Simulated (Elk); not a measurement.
Structural energies of virtual metals along a row

Elk 11.2.3 (with local patches), all-electron APW+lo under PBEsol, scalar-relativistic bands without spin–orbit coupling, R·Kmax = 7.5, k spacing 0.17 Å⁻¹, smearing 0.05 to 0.08 eV. Each row is a metal of one kind of atom with the nuclear charge Z (fractional values are virtual atoms), in bcc, fcc and hcp (c/a = 1.62) at the volume given, which was set and not relaxed, so trends mix Z with V. N(EF) comes from the interpolated density of states. Spin is left out. Energies are extrapolated to zero smearing and carry up to 10 meV/atom of mesh noise.

```
    Z  V (Å³/atom)  fcc − bcc (meV/atom)  hcp − bcc (meV/atom)  N(EF) bcc (states/eV)  sphere radius (bohr)
37.32        79.65                     1                     2                   1.06                  2.60
42.51        13.37                     ?                     ?                   0.96                  2.32
45.97        13.49                     ?                   -12                   1.12                  2.33
46.91        16.55                   -34                   -35                   0.27                  2.50
48.93        27.21                   -13                    -8                   0.45                  2.60
```

**Question.** What belongs in the row "42.51", column "fcc − bcc (meV/atom)"?

**Answer.** 99.

**Question.** Fill in "fcc − bcc (meV/atom)" for the row "45.97".

**Answer.** -62.

**Question.** Fill in "hcp − bcc (meV/atom)" for the row "42.51".

**Answer.** 115.

Timing: 15 timed runs behind this took 20 to 64 s of wall time each (median 27 s), on one thread of Arm Neoverse N1. Launch command: `OMP_NUM_THREADS=1 elk`. The hosts were shared with other jobs, which can slow a run.
